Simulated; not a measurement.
A relaxation of cell and atoms of OF2 on the sites of SiO2 (No. 122) with the program, at the level PBEsol. The start is a rough guess from atomic radii.

```yaml
crystal:
  lattice:
    - [-2.40049576, 2.40049576, 3.54234736]
    - [2.40049576, -2.40049576, 3.54234736]
    - [2.40049576, 2.40049576, -3.54234736]
  atoms:
    - { symbol: O, position: [0.0, 0.0, 0.0] }
    - { symbol: O, position: [0.75, 0.25, 0.5] }
    - { symbol: F, position: [0.375, 0.22178613, 0.34678613] }
    - { symbol: F, position: [0.97178613, 0.625, 0.84678613] }
    - { symbol: F, position: [0.77821387, 0.125, 0.15321387] }
    - { symbol: F, position: [0.875, 0.02821387, 0.65321387] }
kpoints:
  mp_grid: { grid: [6, 6, 6] }
hamiltonian:
  xc: pbesol
scf:
  occupations: { method: fermi_dirac, width: 0.03 }
relax:
  f_tol: 0.01
  cell: {}
  max_steps: 120
```

Of the 23 recorded frames of the trajectory, 22 are shown, each with positions in Å and forces in eV/Å. The last, and any step after a large change of cell, is solved on a basis re-selected at its cell; pressure is positive in compression.

Step 1: energy 0.0 meV/atom from step 1, largest force component 0.981 eV/Å, pressure +39.66 GPa
```xyz
6
Lattice="-2.4005 2.4005 3.5423 2.4005 -2.4005 3.5423 2.4005 2.4005 -3.5423" Properties=species:S:1:pos:R:3:forces:R:3 pbc="T T T"
O     0.0000    0.0000    0.0000    0.0000    0.0000    0.0000
O     0.0000    2.4005    1.7712    0.0000    0.0000    0.0000
F     0.4647    1.2002    0.8856    0.9806    0.0000    0.0000
F     1.2002    2.8652    2.6568    0.0000    0.9806    0.0000
F    -1.2002    1.9358    2.6568    0.0000   -0.9806    0.0000
F    -0.4647    3.6007    0.8856   -0.9806    0.0000    0.0000
```

Step 2: energy -301.9 meV/atom from step 1, largest force component 0.108 eV/Å, pressure +17.98 GPa
```xyz
6
Lattice="-2.4956 2.4956 3.7151 2.4956 -2.4956 3.7151 2.4956 2.4956 -3.7151" Properties=species:S:1:pos:R:3:forces:R:3 pbc="T T T"
O     0.0000    0.0000    0.0000    0.0000    0.0000    0.0000
O     0.0000    2.4956    1.8575    0.0000    0.0000    0.0000
F     0.4582    1.2478    0.9288    0.1084    0.0000    0.0000
F     1.2478    2.9539    2.7863    0.0000    0.1084    0.0000
F    -1.2478    2.0374    2.7863    0.0000   -0.1084    0.0000
F    -0.4582    3.7435    0.9288   -0.1084    0.0000    0.0000
```

Step 3: energy -418.5 meV/atom from step 1, largest force component 0.343 eV/Å, pressure +3.45 GPa
```xyz
6
Lattice="-2.5779 2.5779 3.8870 2.5779 -2.5779 3.8870 2.5779 2.5779 -3.8870" Properties=species:S:1:pos:R:3:forces:R:3 pbc="T T T"
O     0.0000    0.0000    0.0000    0.0000    0.0000    0.0000
O     0.0000    2.5779    1.9435    0.0000    0.0000    0.0000
F     0.4060    1.2890    0.9718   -0.3434    0.0000    0.0000
F     1.2890    2.9839    2.9153    0.0000   -0.3434    0.0000
F    -1.2890    2.1720    2.9153    0.0000    0.3434    0.0000
F    -0.4060    3.8669    0.9718    0.3434    0.0000    0.0000
```

Step 4: energy -440.7 meV/atom from step 1, largest force component 0.406 eV/Å, pressure -3.12 GPa
```xyz
6
Lattice="-2.6257 2.6257 3.9783 2.6257 -2.6257 3.9783 2.6257 2.6257 -3.9783" Properties=species:S:1:pos:R:3:forces:R:3 pbc="T T T"
O     0.0000    0.0000    0.0000    0.0000    0.0000    0.0000
O     0.0000    2.6257    1.9891    0.0000    0.0000    0.0000
F     0.3109    1.3128    0.9946   -0.4056    0.0000    0.0000
F     1.3128    2.9365    2.9837    0.0000   -0.4056    0.0000
F    -1.3128    2.3148    2.9837    0.0000    0.4056    0.0000
F    -0.3109    3.9385    0.9946    0.4056    0.0000    0.0000
```

Step 5: energy -480.1 meV/atom from step 1, largest force component 0.113 eV/Å, pressure +0.81 GPa
```xyz
6
Lattice="-2.6312 2.6312 3.9275 2.6312 -2.6312 3.9275 2.6312 2.6312 -3.9275" Properties=species:S:1:pos:R:3:forces:R:3 pbc="T T T"
O     0.0000    0.0000    0.0000    0.0000    0.0000    0.0000
O     0.0000    2.6312    1.9637    0.0000    0.0000    0.0000
F     0.0923    1.3156    0.9819   -0.1125    0.0000    0.0000
F     1.3156    2.7235    2.9456    0.0000   -0.1125    0.0000
F    -1.3156    2.5389    2.9456    0.0000    0.1125    0.0000
F    -0.0923    3.9469    0.9819    0.1125    0.0000    0.0000
```

Step 6: energy -482.5 meV/atom from step 1, largest force component 0.005 eV/Å, pressure -0.32 GPa
```xyz
6
Lattice="-2.6559 2.6559 3.8927 2.6559 -2.6559 3.8927 2.6559 2.6559 -3.8927" Properties=species:S:1:pos:R:3:forces:R:3 pbc="T T T"
O     0.0000    0.0000    0.0000    0.0000    0.0000    0.0000
O     0.0000    2.6559    1.9464    0.0000    0.0000    0.0000
F     0.0043    1.3279    0.9732   -0.0052    0.0000    0.0000
F     1.3279    2.6602    2.9195    0.0000   -0.0052    0.0000
F    -1.3279    2.6516    2.9195    0.0000    0.0052    0.0000
F    -0.0043    3.9838    0.9732    0.0052    0.0000    0.0000
```

Step 7: energy -483.3 meV/atom from step 1, largest force component 0.000 eV/Å, pressure -0.03 GPa
```xyz
6
Lattice="-2.6349 2.6349 3.9445 2.6349 -2.6349 3.9445 2.6349 2.6349 -3.9445" Properties=species:S:1:pos:R:3:forces:R:3 pbc="T T T"
O     0.0000    0.0000    0.0000    0.0000    0.0000    0.0000
O     0.0000    2.6349    1.9723    0.0000    0.0000    0.0000
F     0.0002    1.3174    0.9861   -0.0002    0.0000    0.0000
F     1.3174    2.6351    2.9584    0.0000   -0.0002    0.0000
F    -1.3174    2.6347    2.9584    0.0000    0.0002    0.0000
F    -0.0002    3.9523    0.9861    0.0002    0.0000    0.0000
```

Step 8: energy -483.4 meV/atom from step 1, largest force component 0.000 eV/Å, pressure 0.00 GPa
```xyz
6
Lattice="-2.6392 2.6392 3.9318 2.6392 -2.6392 3.9318 2.6392 2.6392 -3.9318" Properties=species:S:1:pos:R:3:forces:R:3 pbc="T T T"
O     0.0000    0.0000    0.0000    0.0000    0.0000    0.0000
O     0.0000    2.6392    1.9659    0.0000    0.0000    0.0000
F     0.0000    1.3196    0.9830    0.0000    0.0000    0.0000
F     1.3196    2.6391    2.9489    0.0000    0.0000    0.0000
F    -1.3196    2.6392    2.9489    0.0000    0.0000    0.0000
F     0.0000    3.9587    0.9830    0.0000    0.0000    0.0000
```

Step 9: energy -621.8 meV/atom from step 1, largest force component 0.000 eV/Å, pressure +9.62 GPa
```xyz
6
Lattice="-2.6392 2.6392 3.9318 2.6392 -2.6392 3.9318 2.6392 2.6392 -3.9318" Properties=species:S:1:pos:R:3:forces:R:3 pbc="T T T"
O     0.0000    0.0000    0.0000    0.0000    0.0000    0.0000
O     0.0000    2.6392    1.9659    0.0000    0.0000    0.0000
F     0.0000    1.3196    0.9830    0.0000    0.0000    0.0000
F     1.3196    2.6391    2.9489    0.0000    0.0000    0.0000
F    -1.3196    2.6392    2.9489    0.0000    0.0000    0.0000
F     0.0000    3.9587    0.9830    0.0000    0.0000    0.0000
```

Step 10: energy -666.7 meV/atom from step 1, largest force component 0.000 eV/Å, pressure +3.71 GPa
```xyz
6
Lattice="-2.7018 2.7018 4.0243 2.7018 -2.7018 4.0243 2.7018 2.7018 -4.0243" Properties=species:S:1:pos:R:3:forces:R:3 pbc="T T T"
O     0.0000    0.0000    0.0000    0.0000    0.0000    0.0000
O     0.0000    2.7018    2.0121    0.0000    0.0000    0.0000
F     0.0000    1.3509    1.0061   -0.0001    0.0000    0.0000
F     1.3509    2.7018    3.0182    0.0000   -0.0001    0.0000
F    -1.3509    2.7018    3.0182    0.0000    0.0001    0.0000
F     0.0000    4.0527    1.0061    0.0001    0.0000    0.0000
```

Step 11: energy -655.0 meV/atom from step 1, largest force component 0.000 eV/Å, pressure -2.50 GPa
```xyz
6
Lattice="-2.7731 2.7731 4.1541 2.7731 -2.7731 4.1541 2.7731 2.7731 -4.1541" Properties=species:S:1:pos:R:3:forces:R:3 pbc="T T T"
O     0.0000    0.0000    0.0000    0.0000    0.0000    0.0000
O     0.0000    2.7732    2.0770    0.0000    0.0000    0.0000
F     0.0001    1.3866    1.0385   -0.0002    0.0000    0.0000
F     1.3866    2.7732    3.1156    0.0000   -0.0002    0.0000
F    -1.3866    2.7731    3.1156    0.0000    0.0002    0.0000
F    -0.0001    4.1597    1.0385    0.0002    0.0000    0.0000
```

Step 13: energy -668.1 meV/atom from step 1, largest force component 0.000 eV/Å, pressure +0.01 GPa
```xyz
6
Lattice="-2.7537 2.7537 4.0783 2.7537 -2.7537 4.0783 2.7537 2.7537 -4.0783" Properties=species:S:1:pos:R:3:forces:R:3 pbc="T T T"
O     0.0000    0.0000    0.0000    0.0000    0.0000    0.0000
O     0.0000    2.7537    2.0391    0.0000    0.0000    0.0000
F     0.0000    1.3768    1.0196    0.0000    0.0000    0.0000
F     1.3768    2.7537    3.0587    0.0000    0.0000    0.0000
F    -1.3768    2.7537    3.0587    0.0000    0.0000    0.0000
F     0.0000    4.1305    1.0196    0.0000    0.0000    0.0000
```

Step 14: energy -668.0 meV/atom from step 1, largest force component 0.000 eV/Å, pressure -0.02 GPa
```xyz
6
Lattice="-2.7567 2.7567 4.0709 2.7567 -2.7567 4.0709 2.7567 2.7567 -4.0709" Properties=species:S:1:pos:R:3:forces:R:3 pbc="T T T"
O     0.0000    0.0000    0.0000    0.0000    0.0000    0.0000
O     0.0000    2.7567    2.0355    0.0000    0.0000    0.0000
F    -0.0001    1.3784    1.0177    0.0001    0.0000    0.0000
F     1.3784    2.7567    3.0532    0.0000    0.0001    0.0000
F    -1.3784    2.7568    3.0532    0.0000   -0.0001    0.0000
F     0.0001    4.1351    1.0177   -0.0001    0.0000    0.0000
```

Step 15: energy -691.5 meV/atom from step 1, largest force component 0.000 eV/Å, pressure +0.74 GPa
```xyz
6
Lattice="-2.7567 2.7567 4.0709 2.7567 -2.7567 4.0709 2.7567 2.7567 -4.0709" Properties=species:S:1:pos:R:3:forces:R:3 pbc="T T T"
O     0.0000    0.0000    0.0000    0.0000    0.0000    0.0000
O     0.0000    2.7567    2.0355    0.0000    0.0000    0.0000
F    -0.0001    1.3784    1.0177    0.0001    0.0000    0.0000
F     1.3784    2.7567    3.0532    0.0000    0.0001    0.0000
F    -1.3784    2.7568    3.0532    0.0000   -0.0001    0.0000
F     0.0001    4.1351    1.0177   -0.0001    0.0000    0.0000
```

Step 16: energy -691.3 meV/atom from step 1, largest force component 0.000 eV/Å, pressure +0.21 GPa
```xyz
6
Lattice="-2.7733 2.7733 4.0619 2.7733 -2.7733 4.0619 2.7733 2.7733 -4.0619" Properties=species:S:1:pos:R:3:forces:R:3 pbc="T T T"
O     0.0000    0.0000    0.0000    0.0000    0.0000    0.0000
O     0.0000    2.7733    2.0310    0.0000    0.0000    0.0000
F     0.0000    1.3867    1.0155    0.0000    0.0000    0.0000
F     1.3867    2.7733    3.0464    0.0000    0.0000    0.0000
F    -1.3867    2.7733    3.0464    0.0000    0.0000    0.0000
F     0.0000    4.1600    1.0155    0.0000    0.0000    0.0000
```

Step 17: energy -690.9 meV/atom from step 1, largest force component 0.000 eV/Å, pressure -0.02 GPa
```xyz
6
Lattice="-2.7836 2.7836 4.0492 2.7836 -2.7836 4.0492 2.7836 2.7836 -4.0492" Properties=species:S:1:pos:R:3:forces:R:3 pbc="T T T"
O     0.0000    0.0000    0.0000    0.0000    0.0000    0.0000
O     0.0000    2.7836    2.0246    0.0000    0.0000    0.0000
F     0.0000    1.3918    1.0123    0.0000    0.0000    0.0000
F     1.3918    2.7836    3.0369    0.0000    0.0000    0.0000
F    -1.3918    2.7837    3.0369    0.0000    0.0000    0.0000
F     0.0000    4.1755    1.0123    0.0000    0.0000    0.0000
```

Step 18: energy -692.4 meV/atom from step 1, largest force component 0.000 eV/Å, pressure +0.02 GPa
```xyz
6
Lattice="-2.7836 2.7836 4.0492 2.7836 -2.7836 4.0492 2.7836 2.7836 -4.0492" Properties=species:S:1:pos:R:3:forces:R:3 pbc="T T T"
O     0.0000    0.0000    0.0000    0.0000    0.0000    0.0000
O     0.0000    2.7836    2.0246    0.0000    0.0000    0.0000
F     0.0000    1.3918    1.0123    0.0000    0.0000    0.0000
F     1.3918    2.7836    3.0369    0.0000    0.0000    0.0000
F    -1.3918    2.7837    3.0369    0.0000    0.0000    0.0000
F     0.0000    4.1755    1.0123    0.0000    0.0000    0.0000
```

Step 19: energy -692.3 meV/atom from step 1, largest force component 0.000 eV/Å, pressure -0.05 GPa
```xyz
6
Lattice="-2.7926 2.7926 4.0286 2.7926 -2.7926 4.0286 2.7926 2.7926 -4.0286" Properties=species:S:1:pos:R:3:forces:R:3 pbc="T T T"
O     0.0000    0.0000    0.0000    0.0000    0.0000    0.0000
O     0.0000    2.7926    2.0143    0.0000    0.0000    0.0000
F     0.0000    1.3963    1.0071    0.0000    0.0000    0.0000
F     1.3963    2.7926    3.0214    0.0000    0.0000    0.0000
F    -1.3963    2.7926    3.0214    0.0000    0.0000    0.0000
F     0.0000    4.1890    1.0071    0.0000    0.0000    0.0000
```

Step 20: energy -692.4 meV/atom from step 1, largest force component 0.000 eV/Å, pressure 0.00 GPa
```xyz
6
Lattice="-2.7946 2.7946 4.0195 2.7946 -2.7946 4.0195 2.7946 2.7946 -4.0195" Properties=species:S:1:pos:R:3:forces:R:3 pbc="T T T"
O     0.0000    0.0000    0.0000    0.0000    0.0000    0.0000
O     0.0000    2.7946    2.0097    0.0000    0.0000    0.0000
F     0.0000    1.3973    1.0049    0.0000    0.0000    0.0000
F     1.3973    2.7946    3.0146    0.0000    0.0000    0.0000
F    -1.3973    2.7946    3.0146    0.0000    0.0000    0.0000
F     0.0000    4.1918    1.0049    0.0000    0.0000    0.0000
```

Step 21: energy -692.5 meV/atom from step 1, largest force component 0.000 eV/Å, pressure +0.01 GPa
```xyz
6
Lattice="-2.7946 2.7946 4.0195 2.7946 -2.7946 4.0195 2.7946 2.7946 -4.0195" Properties=species:S:1:pos:R:3:forces:R:3 pbc="T T T"
O     0.0000    0.0000    0.0000    0.0000    0.0000    0.0000
O     0.0000    2.7946    2.0097    0.0000    0.0000    0.0000
F     0.0000    1.3973    1.0049    0.0000    0.0000    0.0000
F     1.3973    2.7946    3.0146    0.0000    0.0000    0.0000
F    -1.3973    2.7946    3.0146    0.0000    0.0000    0.0000
F     0.0000    4.1918    1.0049    0.0000    0.0000    0.0000
```

Step 22: energy -692.5 meV/atom from step 1, largest force component 0.000 eV/Å, pressure 0.00 GPa
```xyz
6
Lattice="-2.8012 2.8012 4.0014 2.8012 -2.8012 4.0014 2.8012 2.8012 -4.0014" Properties=species:S:1:pos:R:3:forces:R:3 pbc="T T T"
O     0.0000    0.0000    0.0000    0.0000    0.0000    0.0000
O     0.0000    2.8012    2.0007    0.0000    0.0000    0.0000
F     0.0000    1.4006    1.0004    0.0000    0.0000    0.0000
F     1.4006    2.8012    3.0011    0.0000    0.0000    0.0000
F    -1.4006    2.8012    3.0011    0.0000    0.0000    0.0000
F     0.0000    4.2018    1.0004    0.0000    0.0000    0.0000
```

Step 23: energy -692.6 meV/atom from step 1, largest force component 0.000 eV/Å, pressure 0.00 GPa
```xyz
6
Lattice="-2.8012 2.8012 4.0014 2.8012 -2.8012 4.0014 2.8012 2.8012 -4.0014" Properties=species:S:1:pos:R:3:forces:R:3 pbc="T T T"
O     0.0000    0.0000    0.0000    0.0000    0.0000    0.0000
O     0.0000    2.8012    2.0007    0.0000    0.0000    0.0000
F     0.0000    1.4006    1.0004    0.0000    0.0000    0.0000
F     1.4006    2.8012    3.0011    0.0000    0.0000    0.0000
F    -1.4006    2.8012    3.0011    0.0000    0.0000    0.0000
F     0.0000    4.2018    1.0004    0.0000    0.0000    0.0000
```

The walk took 18 steps, besides SCFs solved again on a fresh basis, and changed the volume by +53.8 %. The last SCF, on a fresh basis, lies 693 meV an atom below the first. Final cell: the symmetry is I4_1/amd (No. 141, tetragonal); a = 5.602 Å, c = 8.003 Å in the conventional setting, 20.93 Å³ an atom. Around O lie 4 F at 1.72 Å; around F lie 2 O at 1.72 Å.

Run as `dft run input.yaml --threads 2 --pin off --max-ram 2211MiB --backend cpu --events-out ev --progress --plain --runs-dir out`. It took 62 s on 2 threads of Arm Neoverse V2, with other jobs on the host; peak host memory 0.39 GiB.

Spin-unpolarised throughout. Whether this structure exists isn't addressed.
